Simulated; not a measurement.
# Structure relaxation of Ta₂In

These are results of DFT r2SCAN, scalar-relativistic, plane waves, PAW, not measurements. Cutoff 500 eV, Γ-centred k mesh, Gaussian smearing, no spin polarisation in the final step.

The start puts Ta₂In on the fluorite structure type (Fm-3m, No. 225), with In in place of Ca, Ta in place of F, at a guessed volume.

```yaml
crystal:
  lattice:
    - [0.00000, 3.04313, 3.04313]
    - [3.04313, 0.00000, 3.04313]
    - [3.04313, 3.04313, 0.00000]
  atoms:
    - { symbol: Ta, position: [0.25000, 0.25000, 0.25000] }
    - { symbol: Ta, position: [0.75000, 0.75000, 0.75000] }
    - { symbol: In, position: [0.00000, 0.00000, 0.00000] }
```

Cell and atoms relax at zero pressure; the relaxation can't lower the symmetry of the start. After a coarse first stage the cell is made exact in the group found at 0.06 Å.

Formation energies are uncorrected and refer to the elements' standard structures at the same level.

(1) Describe the relaxed structure.

(2) What are its volume, energy, density and gap?

## Answers

(1) It keeps Fm-3m (No. 225). The result has the fluorite structure. Conventional cell: a = 6.409 Å. Around Ta lie 4 In at 2.77 Å and 6 Ta at 3.20 Å; In is coordinated by 8 Ta at 2.77 Å.

Space group Fm-3m (No. 225). a = 6.409 Å, b = 6.409 Å, c = 6.409 Å, α = 90.00°, β = 90.00°, γ = 90.00°
| atom | site | symmetry | x | y | z |
| --- | --- | --- | --- | --- | --- |
| Ta | 8c | -43m | 0.2500 | 0.7500 | 0.7500 |
| In | 4a | m-3m | 0.0000 | 0.0000 | 0.0000 |

(2) The volume per atom is 21.93 Å³ and the density is 12.03 g/cm³. The energy over the elements is 0.95 eV/atom and the gap on the 12×12×12 mesh is 0 eV (a metal).

The final run used a 12×12×12 mesh on its 3-atom cell and 0.10 eV smearing. The k mesh leaves about 4 meV/atom of noise in metals. Spin–orbit coupling is left out. Symmetry constrained the relaxation, so the result can be a saddle point.

Cost: 3 runs of about 1.7 core-minutes in all, on Arm Neoverse V1 (shared hosts).